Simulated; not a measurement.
Computed with an electronic-structure code, DFT PBE, scalar-relativistic, plane waves, PAW. All cells share a 420 eV cutoff and Γ-centred k meshes spaced at most about 0.3 Å⁻¹ (about 0.25 or finer for metals, 2π included). No spin polarisation in the final relaxations.

All energies are static (0 K, no zero-point motion).

Compare these two cells of AlIn3Sb4, each relaxed at this level.

A.

```
CELL_PARAMETERS angstrom
6.52731 0.00000 0.00000
0.00000 6.52731 0.00000
0.00000 0.00000 6.52731
ATOMIC_POSITIONS crystal
Al 0.00000 0.00000 0.00000
In 0.00000 0.50000 0.50000
In 0.50000 0.00000 0.50000
In 0.50000 0.50000 0.00000
Sb 0.24099 0.24099 0.75901
Sb 0.24099 0.75901 0.24099
Sb 0.75901 0.24099 0.24099
Sb 0.75901 0.75901 0.75901
```

B.

```
CELL_PARAMETERS angstrom
4.61398 0.00000 0.00000
0.00000 4.61398 0.00000
0.00000 0.00000 13.07367
ATOMIC_POSITIONS crystal
Al 0.00000 0.00000 0.00000
In 0.50000 0.50000 0.75769
In 0.00000 0.00000 0.50000
In 0.50000 0.50000 0.24231
Sb 0.50000 0.00000 0.88758
Sb 0.00000 0.50000 0.62890
Sb 0.50000 0.00000 0.37110
Sb 0.00000 0.50000 0.11242
```

Task: Which arrangement of the elements on these sites is preferred, and by what margin?

Result: They are level within the accuracy (2 meV/atom apart, with A the lower in these runs). The two share one framework of sites and differ in which element sits where. A has Al and In ordered on zinc blende sites, space group P-43m (No. 215), 34.8 Å³/atom and no gap on its mesh; B has Al and In ordered on zinc blende sites, space group P-4m2 (No. 115), 34.8 Å³/atom and no gap. Counting Sb atoms around Al and In (those within 1.25 times the shortest such distance or 1.15 times the sum of covalent radii, 1.27 where that leaves under three), A and B both have Al 4, In 4. Both come from invented guesses.

These runs have no spin–orbit coupling, which can matter for Sb. The zero gap of P-43m, P-4m2 may come from the functional, which often closes small gaps. Cells relaxed within their symmetry can be saddle points.

Time and hardware: of two of the runs behind this (PBE cell relaxation; inputs of 8 atoms), the shorter took 1.9 min of wall time and the longer 11 min, on one thread of Intel Xeon at 2.5 GHz (Skylake/Cascade Lake). Launch command: `dft run input.yaml --threads 1 --pin off --max-ram 2560MiB --backend cpu --events-out ev --progress --plain --runs-dir out`. The hosts were shared with other jobs. The program was a development build.
